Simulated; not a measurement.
zincblende-structured PtS

The computed numbers are results of PBE, scalar-relativistic (collinear spin) in a plane-wave PAW code at 420 eV, Γ-centred 10×10×10 mesh, 0.05 eV Gaussian smearing. The datasets are the program's generated set soft_2.

```yaml
crystal:
  lattice:
    - [0.00000, 2.70814, 2.70814]
    - [2.70814, 0.00000, 2.70814]
    - [2.70814, 2.70814, 0.00000]
  atoms:
    - { symbol: Pt, position: [0.00000, 0.00000, 0.00000] }
    - { symbol: S, position: [0.25000, 0.25000, 0.25000] }
```

The structure was built from a prototype; whether the compound forms in it isn't claimed.

Magnetic state: non-magnetic, site spin moments none.

The run above is the reference. The same cell was run again with other input settings; several of them aren't fit for production, so the rows show the settings' effect and aren't properties of the material.

| keys changed | outcome | ΔE (meV/atom) | P (GPa) | gap on the mesh (eV) | cell moment (μB) | largest force component (eV/Å) | SCF iterations | rough core-seconds | new warnings |
| --- | --- | --- | --- | --- | --- | --- | --- | --- | --- |
| none (reference) | converged | 0.0 | 0.0 | metal | 0.00 | 0.000 | – | – | – |
| kpoints.mp_grid.grid: [10, 10, 10] → [3, 3, 3]; hamiltonian.xc: "pbe" → "revpbe" | converged | – | 2.6 | metal | 0.30 | 0.000 | 11 | 1.2 | – |
| basis.ecutwfc: 420 → "300 eV"; hamiltonian.pseudopotentials: {"kind": "paw", "source": "jth"} | converged | – | 2.5 | metal | 0.00 | 0.000 | 11 | 4 | cutoff below recommended; radial quadrature taken |
| scf.initial_density.chi_scale: 0.1; scf.n_extra_bands: 1 | converged | 0.0 | 0.0 | metal | 0.00 | 0.000 | 9 | 7 | moment headroom below auto |
| crystal.symmetry: {"detect": false} | converged | 0.0 | 0.0 | metal | 0.00 | 0.000 | 11 | 70 | – |

These changes also left energy (to 0.1 meV/atom), pressure, gap, moment and forces as in the reference: scf.n_extra_bands: 1 | scf.eigensolver.kind: "davidson"; basis.precision: "f64".

ΔE is the energy with the smearing extrapolated to zero. It is left out where the change alters the Hamiltonian or the spin treatment. The varied runs start from atomic densities (corrected by the program's trained start where that serves), with the default search for lower states unless a row changes it.

(1) What happens with these changes: basis.ecutwfc: 420 → "33.1 Ry"; kpoints.mp_grid.grid: [10, 10, 10] → [12, 12, 12]?

Answer:

(1) outcome converged, ΔE (meV/atom) 0.7, P (GPa) -0.1, gap on the mesh (eV) metal, cell moment (μB) 0.00, largest force component (eV/Å) 0.000, SCF iterations 10, rough core-seconds 14.

Other pseudopotential files need their own cutoff; where it is too low, pressure and moments show the cutoff and not the files.

1 further run (cut off, refused for memory, with changed atoms or starts, or in doubt) is left out.

Of the reference: Scalar-relativistic only: spin–orbit splittings of the heavy atoms' levels are missing.

Hardware for the timed runs behind this: 2 threads of Arm Neoverse V2. The hosts were shared with other jobs. The program was a development build.
